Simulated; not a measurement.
All numbers below come from DFT PBE, scalar-relativistic, plane waves, PAW. All cells share a 420 eV cutoff and Γ-centred k meshes spaced at most about 0.3 Å⁻¹ (2π included). No spin polarisation.

Temperature and zero-point effects are left out.

Compare these two cells of TiSn₃O₈, each relaxed at this level.

A.

```
Ti Sn O
1.0
    -3.17743    3.37838    3.38371
     3.17743   -3.37838    3.38371
     3.17743    3.37838   -3.38371
Ti Sn O
1 3 8
Direct
  0.50000 0.50000 0.00000
  0.00000 0.74882 0.74882
  0.00000 0.25118 0.25118
  0.50000 0.00000 0.50000
  0.68945 0.45164 0.76219
  0.68945 0.92727 0.23781
  0.79973 0.50000 0.29973
  0.80399 0.00000 0.80399
  0.31055 0.07273 0.76219
  0.31055 0.54836 0.23781
  0.20027 0.50000 0.70027
  0.19601 0.00000 0.19601
```

B.

```
Ti Sn O
1.0
     3.37566   -3.38170    0.00000
     3.37566    3.38170    0.00000
     0.00000    0.00000    6.36027
Ti Sn O
1 3 8
Direct
  0.00000 0.00000 0.50000
  0.50000 0.50000 0.74529
  0.50000 0.50000 0.25471
  0.00000 0.00000 0.00000
  0.30618 0.30618 0.00000
  0.29697 0.29697 0.50000
  0.18961 0.81039 0.73837
  0.18961 0.81039 0.26164
  0.81039 0.18961 0.73837
  0.81039 0.18961 0.26164
  0.69382 0.69382 0.00000
  0.70303 0.70303 0.50000
```

Task: Which arrangement of the elements on these sites is preferred, and by what margin?

Result: They are level within the accuracy (2 meV/atom apart, with B the lower in these runs). The two share one framework of sites and differ in which element sits where. A has Ti and Sn ordered on rutile sites, space group Immm (No. 71), 12.1 Å³/atom and a gap of 1.72 eV on its mesh; B has Ti and Sn ordered on rutile sites, space group Cmmm (No. 65), 12.1 Å³/atom and a gap of 1.76 eV. Counting O atoms around Sn and Ti (those within 1.25 times the shortest such distance or 1.15 times the sum of covalent radii), A and B both have Ti 6, Sn 6. In A, Ti has 6 O at 1.98–2.03 Å and 2 Sn at 3.18 Å; Sn on a site of symmetry 2mm is surrounded by 6 O at 2.07–2.10 Å; O on a site of symmetry m is surrounded by 1 Ti at 1.98 Å and 2 Sn at 2.10 Å; 3 more sites not described. In B, around Ti lie 6 O at 1.99–2.00 Å and 2 Sn at 3.18 Å; Sn on a site of symmetry mm2 is surrounded by 6 O at 2.08–2.10 Å; O on a site of symmetry 2mm is surrounded by 3 Sn at 2.07–2.08 Å; 3 more sites not described. Both come from invented guesses. Shaken at random and relaxed again, A came back. Shaken at random and relaxed again, B came back. Checks on A: no imaginary mode on a 2×2×2 q mesh. Checks on B: phonons real on a 2×2×1 q mesh, imaginary between its points (to 58i cm⁻¹, which can come from the interpolation).

Kohn–Sham gaps at this level usually fall short of measured ones.
